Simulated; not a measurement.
A relaxed cell of SrYPdC6N6 is given with its symmetry left out. The cell was found from a structure generator's guess, not taken from experiment.

All numbers below come from DFT PBE, scalar-relativistic, plane waves, PAW. Cutoff 420 eV, Γ-centred mesh, Gaussian smearing, collinear spin.

```
Sr Y Pd C N
1.0
     0.00000    5.87545    5.87545
     5.87545    0.00000    5.87545
     5.87545    5.87545    0.00000
Sr Y Pd C N
1 1 1 6 6
Direct
  0.75000 0.75000 0.75000
  0.00000 0.00000 0.00000
  0.50000 0.50000 0.50000
  0.78866 0.21134 0.21134
  0.78866 0.78866 0.21134
  0.21134 0.78866 0.21134
  0.21134 0.78866 0.78866
  0.21134 0.21134 0.78866
  0.78866 0.21134 0.78866
  0.68911 0.31089 0.31089
  0.68911 0.68911 0.31089
  0.31089 0.68911 0.31089
  0.31089 0.68911 0.68911
  0.31089 0.31089 0.68911
  0.68911 0.31089 0.68911
```

The zero of energy is the elements' standard structures at the same level (N₂ as a molecule); no fitted shifts are applied.

Question: Find its symmetry and describe it.

Answer: F-43m (No. 216). Conventional cell: a = 11.751 Å. Sr is surrounded by 12 C at 4.18 Å and 12 N at 4.22 Å (long contacts); around Y lie 6 C at 2.48 Å; Pd is surrounded by 6 N at 2.22 Å; C is surrounded by 1 N at 1.17 Å, 1 Y at 2.48 Å, 1 Pd at 3.39 Å, 4 C at 3.51 Å, 4 N at 4.06 Å and 2 Sr at 4.18 Å; around N lie 1 C at 1.17 Å, 1 Pd at 2.22 Å, 4 N at 3.14 Å, 1 Y at 3.65 Å, 4 C at 4.06 Å and 2 Sr at 4.22 Å.

Question: How far does it lie from the elements in energy?

Answer: +0.35 eV/atom. The separate elements lie lower, so it is unstable against them.

Question: Is it a metal?

Answer: Yes, bands cross the Fermi level on the 6×6×6 mesh.

Question: Which magnetic moments does it keep?

Answer: 0.17 μB per atom net, the space between the atoms included; by site: Sr 0.3; Pd 1.2 μB.

Question: From what recipe could a structure generator have reached it?

Answer: One such recipe: cyanide-bridged rock-salt net of two metals, 1 guest cations a cell (F-43m, No. 216). Other recipes can lead to the same cell.

The last run used collinear spin, a 6×6×6 mesh for its 15-atom cell and Gaussian smearing of 0.10 eV. The reference form of C is held partly by dispersion forces, which this level lacks. The magnetic state reached may not be the lowest. A structure relaxed within its symmetry needn't be a true minimum.

Wall-clock times with 15 atoms in the input, where recorded: PBE single point, 49 s; PBE cell relaxation (2 runs), 4.5 to 6.1 min each. They ran on one thread of Arm Neoverse V2. Launch command: `dft run input.yaml --threads 1 --pin off --max-ram 2560MiB --backend cpu --events-out ev --progress --plain --runs-dir out`. This isn't a like-for-like benchmark. The hosts were shared, so the times are rough. The program was a development build.
